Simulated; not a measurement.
Method: DFT PBE, scalar-relativistic, plane waves, PAW. All cells share a 420 eV cutoff and Γ-centred k meshes spaced at most about 0.3 Å⁻¹ (about 0.25 or finer for metals, 2π included). No spin polarisation in the final relaxations.

These are static total energies at zero pressure.

Compare these two cells of Zr3AlN4, each relaxed at this level.

A.

```
Zr Al N
1.0
     3.12003    0.00000    0.00000
    -1.56001    2.70202    0.00000
     0.00000    0.00000   10.86444
Zr Al N
3 1 4
Direct
  0.33333 0.66667 0.74588
  0.33333 0.66667 0.25412
  0.66667 0.33333 0.00000
  0.66667 0.33333 0.50000
  0.00000 0.00000 0.61422
  0.00000 0.00000 0.12724
  0.00000 0.00000 0.87276
  0.00000 0.00000 0.38578
```

B.

```
Zr Al N
1.0
    -2.26285    2.26285    4.47502
     2.26285   -2.26285    4.47502
     2.26285    2.26285   -4.47502
Zr Al N
3 1 4
Direct
  0.75000 0.25000 0.50000
  0.50000 0.50000 0.00000
  0.25000 0.75000 0.50000
  0.00000 0.00000 0.00000
  0.50000 0.00000 0.50000
  0.22599 0.22599 0.00000
  0.00000 0.50000 0.50000
  0.77401 0.77401 0.00000
```

**Question.** Which would you expect to be lower, and how large is the difference?

**Answer.** B is lower, by 110 meV/atom. A has space group P-6m2 (No. 187), 11.4 Å³/atom and no gap on its mesh; B has Zr and Al ordered on rock salt sites, space group I4/mmm (No. 139), 11.5 Å³/atom and no gap. Counting N atoms around Al and Zr (those within 1.25 times the shortest such distance or 1.15 times the sum of covalent radii; a plus sign parts nearer from farther groups), A has Zr 6, Al 6 and B has Zr 6, Al 2+4. In A, around Zr on a site of symmetry 3m lie 6 N at 2.27–2.30 Å, 9 Zr at 3.12–3.30 Å and 3 Al at 3.22 Å; Al has 6 N at 2.19 Å, 6 Al at 3.12 Å and 6 Zr at 3.22 Å; N on its first site has 3 Al at 2.19 Å, 3 Zr at 2.30 Å and 1 N at 2.48 Å; 2 more sites not described. In B, around Zr on a site of symmetry -4m2 lie 6 N at 2.24–2.27 Å, 4 Al at 3.18 Å and 8 Zr at 3.18–3.20 Å; Al has 2 N at 2.02 Å, 4 N at 2.26 Å and 12 Zr at 3.18–3.20 Å; N on a site of symmetry mmm has 4 Zr at 2.24–2.26 Å and 2 Al at 2.26 Å; 2 more sites not described. Both come from invented guesses.

Cells relaxed within their symmetry can be saddle points.

Run times: of two of the runs behind this (PBE cell relaxation; inputs of 8 atoms), the shorter took 31 s of wall time and the longer 66 s, on one thread of AMD EPYC 9R45 (Zen 5). Launch command: `dft run input.yaml --threads 1 --pin off --max-ram 2560MiB --backend cpu --events-out ev --progress --plain --runs-dir out`. The hosts were shared, so the times are rough. The program was a development build.
